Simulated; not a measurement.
Two states of CrPO4

```
CELL_PARAMETERS angstrom
0.00000 0.00000 6.45139
-4.76082 4.76082 0.00000
2.38041 2.38041 -3.22570
ATOMIC_POSITIONS crystal
Cr 0.00000 0.00000 0.00000
Cr 0.50000 0.50000 0.00000
P 0.00000 0.25000 0.50000
P 0.50000 0.75000 0.50000
O 0.36950 0.01950 0.50300
O 0.86950 0.51950 0.50300
O 0.40150 0.24850 0.03900
O 0.90150 0.74850 0.03900
O 0.36650 0.48050 0.49700
O 0.86650 0.98050 0.49700
O 0.36250 0.75150 0.96100
O 0.86250 0.25150 0.96100
```

Method: r2SCAN; PAW, plane waves to 500 eV, 5×3×5 Γ-centred mesh, fermi-dirac occupations (width 0.1 eV), atoms fixed.

State A: Cr1 up, Cr2 up (collinear spin). State B: Cr1 up, Cr2 down (collinear spin).

**Question.** Compare the two self-consistent states.

**Answer.** State A is lower by 15.6 meV an atom at zero smearing; in free energy at this smearing B lies +13.2 meV an atom from A.

```json
{"state": "A", "free energy (meV/atom)": "0.0", "largest moment in a small sphere (μB)": "1.63", "net moment (μB/cell)": "2.10", "gap on mesh (eV)": "0.04 (under the smearing)", "pressure (GPa)": "-18.9", "largest force (eV/Å)": "3.76"}
{"state": "B", "free energy (meV/atom)": "13.2", "largest moment in a small sphere (μB)": "1.61", "net moment (μB/cell)": "0.00", "gap on mesh (eV)": "metal", "pressure (GPa)": "-19.3", "largest force (eV/Å)": "3.83"}
```

Origin: a known structure type with other elements, at an estimated volume, so it need not be a known compound. Caveats: semilocal functionals often miss the gap of such magnets; the k mesh is coarse if the cell is a metal; atoms or cell far from equilibrium.

Cost: of two timed runs behind this (inputs of 12 atoms), the shorter took 2.5 min of wall time and the longer 3.2 min, on 2 threads (processor not recorded). The program was a development build.
